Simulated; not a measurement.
Method: DFT PBE, scalar-relativistic, plane waves, PAW. Each cell gets a short relaxation within its symmetry: 420 eV, a coarse mesh through Γ, smearing of 0.15 eV, at most 16 steps to 0.08 eV/Å and 0.8 GPa. Magnetic atoms start with parallel moments. Energies are free energies per atom, good to about 0.1 eV/atom between metallic cells, end volumes are rough, and groups of ends are read at 0.1 Å.

Two trial cells of CuGe3Sb2I, not yet relaxed:

A.

```
Cu Ge Sb I
1.0
     3.06969    1.77229    4.99142
    -3.06969    1.77229    4.99142
     0.00000   -3.54458    4.99142
Cu Ge Sb I
1 3 2 1
Direct
  0.00000 0.00000 0.00000
  0.50000 0.50000 0.00000
  0.00000 0.50000 0.50000
  0.50000 0.00000 0.50000
  0.78173 0.78173 0.78173
  0.21827 0.21827 0.21827
  0.50000 0.50000 0.50000
```

B.

```
Cu Ge Sb I
1.0
     6.52712    0.00000    0.00000
     0.00000    8.56367    0.00000
     0.00000    0.00000    3.75070
Cu Ge Sb I
1 3 2 1
Direct
  0.50000 0.50000 0.35773
  0.50000 0.74683 0.75678
  0.50000 0.25317 0.75678
  0.00000 0.00000 0.04875
  0.00000 0.84185 0.47391
  0.00000 0.15815 0.47391
  0.50000 0.00000 0.26886
```

Task: Compare their energies before and after the relaxation.

Result: As given, A is lower by 0.65 eV/atom. Relaxed, B is lower by 0.25 eV/atom, so the order turns round. A goes from R-3m at 23.3 Å³/atom to R-3m at 23.1 Å³/atom and gains 0.50 eV/atom. B goes from Pmm2 at 29.9 Å³/atom to Pmm2 at 26.4 Å³/atom and gains 1.40 eV/atom. The closest pair in A goes from Ge–Sb at 2.47 Å to Cu–Sb at 2.69 Å. The closest pair in B goes from Ge–Sb at 2.09 Å to Cu–Ge at 2.40 Å. At the end: the shortest distance is 2.69 Å (Cu–Sb) in A and 2.40 Å (Cu–Ge) in B.

These runs have no spin–orbit coupling, which can matter for I and Sb. No Hubbard U is applied to the 3d shell of Cu. The starting moments died out in these cells; another start or a finer mesh might hold them.

Of two of the runs behind this (PBE cell relaxation; inputs of 7 atoms), the shorter took 91 s of wall time and the longer 7.6 min, on one thread of Intel Xeon Platinum 8259CL (Skylake/Cascade Lake). Launch command: `dft run input.yaml --threads 1 --pin off --max-ram 2560MiB --backend cpu --events-out ev --progress --plain --runs-dir out`. The hosts were shared, so the times are rough. The program was a development build.
